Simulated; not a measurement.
Polymorphs of Mn2VO3

Level of theory: DFT PBE, scalar-relativistic, plane waves, PAW. All cells share a 420 eV cutoff and Γ-centred k meshes spaced at most about 0.3 Å⁻¹ (about 0.25 or finer for metals, 2π included). Spin is collinear in cells that carry moments; the others ran without spin or lost their moments.

Energies over the elements count from the elements' standard structures at the same level (O₂ as a molecule), with no fitted energy shifts.

All energies are static (0 K, no zero-point motion). The comparison covers the computed candidates alone. In such compounds of Mn and V a zero gap at this level may well be an artefact, since no Hubbard U is applied. In P4/mmm at 9.4 Å³/atom an odd number of electrons in the primitive cell allows no gap without spin; a larger cell or a magnetic state could open one. Another magnetic order may lie lower.

Invented guesses were relaxed alike, and ends that match in structure, energy and magnetic state were merged. ΔE counts from the first row. Coordination counts O atoms around Mn and V (those within 1.25 times the shortest such distance or 1.15 times the sum of covalent radii; a plus sign parts nearer from farther groups; a slash parts the counts of unlike sites). The ends were matched against large subsets of the Crystallography Open Database and the Materials Project, so a missing match doesn't prove that a structure is unreported.

| # | reached from | type and space group | atoms | Å³/atom | coordination | ΔE (meV/atom) | gap on mesh (eV) | moments | in databases |
| --- | --- | --- | --- | --- | --- | --- | --- | --- | --- |
| 1 | random cell | P4/mmm (No. 123) | 6 | 10.0 | Mn 4, V 4 | 0 | 0.00 | opposed, unequal moments (Mn +2.5, V -0.9 μB) | no match |
| 2 | random cell | P4/mmm (No. 123) | 6 | 10.0 | Mn 4, V 4 | 18 | 0.00 | opposed, 2.4 μB | no match |
| 3 | Zr3TiCu2 type (P4mm) | P4mm (No. 99) | 6 | 10.3 | Mn 4/4+1, V 4 | 147 | 0.00 | opposed, unequal moments (Mn +2.4, V -0.4 μB) | no match |
| 4 | random cell | P4/mmm (No. 123) | 6 | 9.4 | Mn 4, V 4 | 166 | 0.00 | none | no match |
| 5 | random cell | P4/mmm (No. 123) | 6 | 11.3 | Mn 4+1, V 6 | 205 | 0.00 | opposed, unequal moments (V +1.5, Mn -3.7 μB) | no match |

The lowest: Space group P4/mmm (No. 123), tetragonal, a = 3.887 Å, c = 3.978 Å. Around Mn lie 4 O at 1.94–1.99 Å, 4 Mn at 2.75 Å and 4 V at 2.78 Å; V is surrounded by 4 O at 1.94 Å and 8 Mn at 2.78 Å; O on a site of symmetry 4/mmm has 4 Mn at 1.94 Å; around O on a site of symmetry mmm lie 2 V at 1.94 Å and 2 Mn at 1.99 Å. Its energy over the elements is −1.53 eV/atom. Whether it is stable depends on the other phases of the system, which aren't compared here. An observed structure of this formula, if there is one, may be missing.

```yaml
crystal:
  lattice:
    - [3.88750, 0.00000, 0.00000]
    - [0.00000, 3.88750, 0.00000]
    - [0.00000, 0.00000, 3.97831]
  atoms:
    - { symbol: Mn, position: [0.00000, 0.50000, 0.00000] }
    - { symbol: Mn, position: [0.50000, 0.00000, 0.00000] }
    - { symbol: V, position: [0.00000, 0.00000, 0.50000] }
    - { symbol: O, position: [0.50000, 0.50000, 0.00000] }
    - { symbol: O, position: [0.00000, 0.50000, 0.50000] }
    - { symbol: O, position: [0.50000, 0.00000, 0.50000] }
```

The second: Space group P4/mmm (No. 123), tetragonal, a = 3.864 Å, c = 4.017 Å. V has 4 O at 1.93 Å and 8 Mn at 2.79 Å; Mn has 4 O at 1.93–2.01 Å, 4 Mn at 2.73 Å and 4 V at 2.79 Å; O on a site of symmetry 4/mmm has 4 Mn at 1.93 Å; O on a site of symmetry mmm has 2 V at 1.93 Å and 2 Mn at 2.01 Å. Counting O atoms around Mn and V, the first and the second both have Mn 4, V 4. The first is the arrangement of the second in a distorted form. Cells relaxed within their symmetry can be saddle points.

```
CELL_PARAMETERS angstrom
3.86448 0.00000 0.00000
0.00000 3.86449 0.00000
0.00000 0.00000 4.01653
ATOMIC_POSITIONS crystal
V 0.00000 0.00000 0.50000
Mn 0.50000 0.00000 0.00000
Mn 0.00000 0.50000 0.00000
O 0.50000 0.50000 0.00000
O 0.50000 0.00000 0.50000
O 0.00000 0.50000 0.50000
```

Some types were kept out of the candidates beforehand, so the set may lack a known form.
